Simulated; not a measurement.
Method: PBEsol, scalar-relativistic; no spin polarisation; PAW, 420 eV, 10×10×6 k-mesh, Gaussian smearing of 0.05 eV. The datasets are the program's generated set soft_2.

The calculation on XSb2, where X is one element, gave:

```
Space group                                           : P-3m1 (No. 164)
Conventional cell                                     : a = 3.644 Å, b = 3.644 Å, c = 5.788 Å, α = 90.00°, β = 90.00°, γ = 120.00°
Volume                                                : 22.18 Å³/atom
Band gap                                              : zero (metallic)
Density of states at the Fermi level                  : 1.1 states/(eV·atom)
Formation energy from the elements (0 K, uncorrected) : 0.36 eV/atom (unstable against the elements)
Bulk modulus (Birch–Murnaghan)                        : 74 GPa
```

Sites: X on 1a, Sb on 2d.

Problem. Which element is X?
A. Pt
B. Os
C. W
D. Ir

Solution. B. X is Os, so the compound is OsSb2.

The start was a prototype's sites filled with these elements. The Crystallography Open Database lists the compound in space group Pnnm, so this is a trial structure.

The equation of state has an unusual shape (B0′ outside 2.8 to 7.5), so B0 is less sure. Scalar-relativistic only: spin–orbit splittings of the heavy atoms' levels are missing.

Wall-clock times with 3 atoms in the input, where recorded: PBEsol single point, 15 s; PBEsol fixed-volume relaxation (4 runs), 14 to 22 s each. They ran on 4 threads (processor not recorded). The times give a sense of scale, and aren't a controlled comparison. The program was a development build.
